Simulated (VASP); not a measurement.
# MgSe in VASP: relaxation of the atoms with PBE+D3(BJ)

Aim: the relaxation of the atoms of MgSe with PBE+D3(BJ).

Everything below comes from runs of VASP 6.6.1. Logs are shortened: lines on timing, memory, paths and dates and some standing lists are left out, and cuts for length are marked.

### 1 Starting point

The cell holds a slab with vacuum, 12 atoms: a = 3.833 Å, b = 3.833 Å, c = 27.552 Å, α = 90.00°, β = 90.00°, γ = 90.00°.

The cell was built by a generator and needn't be a form met in nature.

### 2 Relaxation of the atoms, PBE+D3(BJ)

Contents of INCAR:

```
SYSTEM = MgSe
PREC = Accurate ; ENCUT = 520
EDIFF = 1E-7 ; ISMEAR = 0
SIGMA = 0.03 ; LREAL = .False.
LASPH = .True. ; NELM = 120
ALGO = Normal ; ISIF = 2
LWAVE = .False. ; LCHARG = .False.
LDIPOL = .True. ; IDIPOL = 3
DIPOL = 0.5 0.5 0.500 ; GGA = PE
IVDW = 12 ; IBRION = 2
NSW = 90 ; EDIFFG = -0.01
KPAR = 4
```

Contents of KPOINTS:

```
Automatic mesh
0
Gamma
  7 7 1
  0 0 0
```

Contents of POSCAR:

```
MgSe
1.0
    3.8329572000      0.0000000000      0.0000000000
    0.0000000000      3.8329572000      0.0000000000
    0.0000000000      0.0000000000     27.5515500000
Mg Se
6 6
Direct
    0.0000000000      0.0000000000      0.2540691900
    0.5000000000      0.5000000000      0.3524415100
    0.0000000000      0.0000000000      0.4508138400
    0.5000000000      0.5000000000      0.5491861600
    0.0000000000      0.0000000000      0.6475584900
    0.5000000000      0.5000000000      0.7459308100
    0.5000000000      0.5000000000      0.2540691900
    0.0000000000      0.0000000000      0.3524415100
    0.5000000000      0.5000000000      0.4508138400
    0.0000000000      0.0000000000      0.5491861600
    0.5000000000      0.5000000000      0.6475584900
    1.0000000000      1.0000000000      0.7459308100
```

Potentials or basis: VASP PAW PBE potentials, release 64 (Mg, Se).

Command:

```sh
$ cat potpaw_PBE.64/Mg/POTCAR potpaw_PBE.64/Se/POTCAR > POTCAR
$ mpirun -np 4 vasp_std > vasp.out
```

OUTCAR:

```text
SYSTEM = MgSe
   PREC = Accurate
   ENCUT = 520
   EDIFF = 1E-7
   ISMEAR = 0
   LREAL = .False.
   LASPH = .True.
   NELM = 120
   ISIF = 2
   GGA = PE
   IVDW = 12
   IBRION = 2
   NSW = 90
   EDIFFG = -0.01
 IVDW          = 12

 ion  position               nearest neighbor table
   1  0.000  0.000  0.254-   8 2.71   7 2.71   7 2.71   7 2.71   7 2.71
   2  0.500  0.500  0.352-   7 2.71   8 2.71   8 2.71   8 2.71   8 2.71   9 2.71
   3  0.000  0.000  0.451-  10 2.71   9 2.71   9 2.71   9 2.71   9 2.71   8 2.71
   4  0.500  0.500  0.549-   9 2.71  10 2.71  10 2.71  10 2.71  10 2.71  11 2.71
   5  0.000  0.000  0.648-  12 2.71  11 2.71  11 2.71  11 2.71  11 2.71  10 2.71
   6  0.500  0.500  0.746-  11 2.71  12 2.71  12 2.71  12 2.71  12 2.71
   7  0.500  0.500  0.254-   2 2.71   1 2.71   1 2.71   1 2.71   1 2.71
   8  0.000  0.000  0.352-   1 2.71   2 2.71   2 2.71   2 2.71   2 2.71   3 2.71
   9  0.500  0.500  0.451-   4 2.71   3 2.71   3 2.71   3 2.71   3 2.71   2 2.71
  10  0.000  0.000  0.549-   3 2.71   4 2.71   4 2.71   4 2.71   4 2.71   5 2.71
  11  0.500  0.500  0.648-   6 2.71   5 2.71   5 2.71   5 2.71   5 2.71   4 2.71
  12  0.000  0.000  0.746-   5 2.71   6 2.71   6 2.71   6 2.71   6 2.71

  LATTYP: Found a simple tetragonal cell.
 ALAT       =     3.8329572000
 C/A-ratio  =     7.1880661751

  Lattice vectors:

 A1 = (   3.8329572000,   0.0000000000,   0.0000000000)
 A2 = (   0.0000000000,   3.8329572000,   0.0000000000)
 A3 = (   0.0000000000,   0.0000000000,  27.5515500000)

Analysis of symmetry for initial positions (statically):
=====================================================================
 Subroutine PRICEL returns:
 Original cell was already a primitive cell.

 Routine SETGRP: Setting up the symmetry group for a
 simple tetragonal supercell.

 Subroutine GETGRP returns: Found 16 space group operations
 (whereof  8 operations were pure point group operations)
 out of a pool of 16 trial point group operations.

The static configuration has the point symmetry C_4v.
 The point group associated with its full space group is D_4h.

Analysis of symmetry for dynamics (positions and initial velocities):
=====================================================================
 Subroutine PRICEL returns:
 Original cell was already a primitive cell.

 Routine SETGRP: Setting up the symmetry group for a
[... 151 lines left out ...]

--------------------------------------- Ionic step        1  -------------------------------------------

 number of electron      48.0000004 magnetization

 Free energy of the ion-electron system (eV)
  ---------------------------------------------------
  ext. energy  EPLUGINS =         0.00000000
  ---------------------------------------------------
  free energy    TOTEN  =       -44.17630980 eV

  energy without entropy =      -44.17630980  energy(sigma->0) =      -44.17630980

------------------------ aborting loop because EDIFF is reached ----------------------------------------

 Edisp (eV)   -3.94473

 E8    (eV) :    -1.7143
[... 41 lines left out ...]
--------------------------------------- Ionic step        2  -------------------------------------------

 number of electron      48.0000005 magnetization

 E-fermi :   0.1305     XC(G=0):  -6.1460

 val. band max:       -0.0163198867   @ k =   0.0000   0.0000   0.0000
 cond. band min:       2.0031210348   @ k =   0.4286   0.4286   0.0000
 fundamental gap:      2.0194409215
 Fermi energy:         0.1305441124

 k-point     1 :       0.0000    0.0000    0.0000
  band No.  band energies     occupation
      1     -12.8693      2.00000
      2     -12.6532      2.00000
      3     -12.3432      2.00000
      4     -11.9982      2.00000
      5     -11.7001      2.00000
      6     -11.5111      2.00000
[... 422 lines left out ...]
  FREE ENERGIE OF THE ION-ELECTRON SYSTEM (eV)
  ---------------------------------------------------
  free  energy   TOTEN  =       -48.2408322175 eV

  energy  without entropy=      -48.2408322175  energy(sigma->0) =      -48.24083222

[... ionic steps 4 to 8 ...]

--------------------------------------- Ionic step        9  -------------------------------------------

 number of electron      48.0000005 magnetization

------------------------ aborting loop because EDIFF is reached ----------------------------------------
[... 45 lines left out ...]
--------------------------------------- Ionic step       10  -------------------------------------------

 number of electron      48.0000005 magnetization

 dipolmoment           0.000000      0.000000      0.000000 electrons x Angstroem

------------------------ aborting loop because EDIFF is reached ----------------------------------------

 Edisp (eV)   -3.93947

 E8    (eV) :    -1.7119
[... 41 lines left out ...]
--------------------------------------- Ionic step       11  -------------------------------------------

 number of electron      48.0000005 magnetization

 dipolmoment           0.000000      0.000000     -0.000000 electrons x Angstroem

 Free energy of the ion-electron system (eV)
  ---------------------------------------------------
  ext. energy  EPLUGINS =         0.00000000
  ---------------------------------------------------
  free energy    TOTEN  =       -44.34218076 eV

  energy without entropy =      -44.34218076  energy(sigma->0) =      -44.34218076

 E-fermi :  -0.0398     XC(G=0):  -6.1517

 val. band max:       -0.2078898004   @ k =   0.0000   0.0000   0.0000
 cond. band min:       1.9233631522   @ k =   0.0000   0.0000   0.0000
 fundamental gap:      2.1312529525
 Fermi energy:        -0.0397847616

 k-point     1 :       0.0000    0.0000    0.0000
  band No.  band energies     occupation
      1     -13.0647      2.00000
      2     -12.8772      2.00000
      3     -12.4605      2.00000
      4     -12.1166      2.00000
      5     -11.8933      2.00000
      6     -11.7028      2.00000
[... 329 lines left out ...]
     30       3.7534      0.00000
     31       4.1580      0.00000

------------------------ aborting loop because EDIFF is reached ----------------------------------------

 vacuum level on the upper side and lower side of the slab       (xc-potential included)        -0.147        -0.147

 Edisp (eV)   -3.93907

 E8    (eV) :    -1.7117

  FORCE on cell =-STRESS in cart. coord.  units (eV):
  Direction    XX          YY          ZZ          XY          YZ          ZX
  --------------------------------------------------------------------------------------
  -------------------------------------------------------------------------------------
  Total      -2.20269    -2.20269     0.06800     0.00000    -0.00000     0.00000
  in kB      -8.71867    -8.71867     0.26914     0.00000    -0.00000     0.00000
  external pressure =       -5.72 kB  Pullay stress =        0.00 kB
[... 27 lines left out ...]
  FREE ENERGIE OF THE ION-ELECTRON SYSTEM (eV)
  ---------------------------------------------------
  free  energy   TOTEN  =       -48.2812539237 eV

  energy  without entropy=      -48.2812539237  energy(sigma->0) =      -48.28125392

 reached required accuracy - stopping structural energy minimisation

 vacuum level on the upper side and lower side of the slab         4.927         4.927
```

OSZICAR:

```text
N       E                     dE             d eps       ncg     rms          rms(c)
DAV:   1     0.294696087154E+03    0.29470E+03   -0.16833E+04   620   0.120E+03
DAV:   2    -0.559405065395E+01   -0.30029E+03   -0.28951E+03   910   0.199E+02
DAV:   3    -0.450241847110E+02   -0.39430E+02   -0.39162E+02   777   0.754E+01
[... 147 lines left out ...]
DAV:   1    -0.443421623307E+02   -0.43325E-03   -0.44567E-03   620   0.272E-01    0.277E-02
DAV:   2    -0.443421827636E+02   -0.20433E-04   -0.24703E-04   711   0.656E-02    0.943E-03
DAV:   3    -0.443421812903E+02    0.14734E-05   -0.56590E-06   803   0.128E-02    0.659E-03
DAV:   4    -0.443421806680E+02    0.62227E-06   -0.26637E-06   732   0.794E-03    0.306E-03
DAV:   5    -0.443421807611E+02   -0.93099E-07   -0.72619E-07   711   0.368E-03
  11 F= -.48281254E+02 E0= -.48281254E+02  d E =-.519424E-04
```

Run time: 10 min. Hardware: 4 MPI ranks of AMD EPYC 7R13 (Zen 3), shared host; peak memory 0.55 GiB.

Results:

```yaml
Free_energy: -48.2813 eV
Energy_gained_by_relaxing: 13.4 meV/atom
Ionic_steps: 11
Largest_force_after_relaxing: 0.004 eV/Å
Band_gap_on_the_k_mesh: 2.13 eV, direct
Dispersion_energy_per_atom: -0.328 eV
```

Forces on the atoms (eV/Å):
```
Mg   0.000  0.000 -0.004
Mg   0.000  0.000 -0.004
Mg   0.000  0.000  0.002
Mg   0.000  0.000 -0.002
Mg   0.000  0.000  0.004
Mg   0.000  0.000  0.004
Se   0.000  0.000 -0.003
Se   0.000  0.000  0.000
Se   0.000  0.000  0.003
Se   0.000  0.000 -0.003
Se   0.000  0.000  0.000
Se   0.000  0.000  0.003
```

The path:
```csv
step,energy change (eV),largest force (eV/Å),pressure (GPa)
1,0.0000,0.5665,-0.50
2,-0.0527,0.4355,-0.52
3,-0.1198,0.3016,-0.56
4,-0.1401,0.1903,-0.59
5,-0.1461,0.1598,-0.61
6,-0.1543,0.1055,-0.59
7,-0.1596,0.0366,-0.54
8,-0.1596,0.0373,-0.55
9,-0.1601,0.0134,-0.56
10,-0.1602,0.0117,-0.57
11,-0.1602,0.0039,-0.57
```

Final structure:
```
Mg Se
1.0
     3.83296    0.00000    0.00000
     0.00000    3.83296    0.00000
     0.00000    0.00000   27.55155
Mg Se
6 6
Direct
  0.00000 0.00000 0.25945
  0.50000 0.50000 0.34898
  0.00000 0.00000 0.45255
  0.50000 0.50000 0.54745
  0.00000 0.00000 0.65102
  0.50000 0.50000 0.74055
  0.50000 0.50000 0.24953
  0.00000 0.00000 0.35407
  0.50000 0.50000 0.44975
  0.00000 0.00000 0.55025
  0.50000 0.50000 0.64593
  0.00000 0.00000 0.75047
```
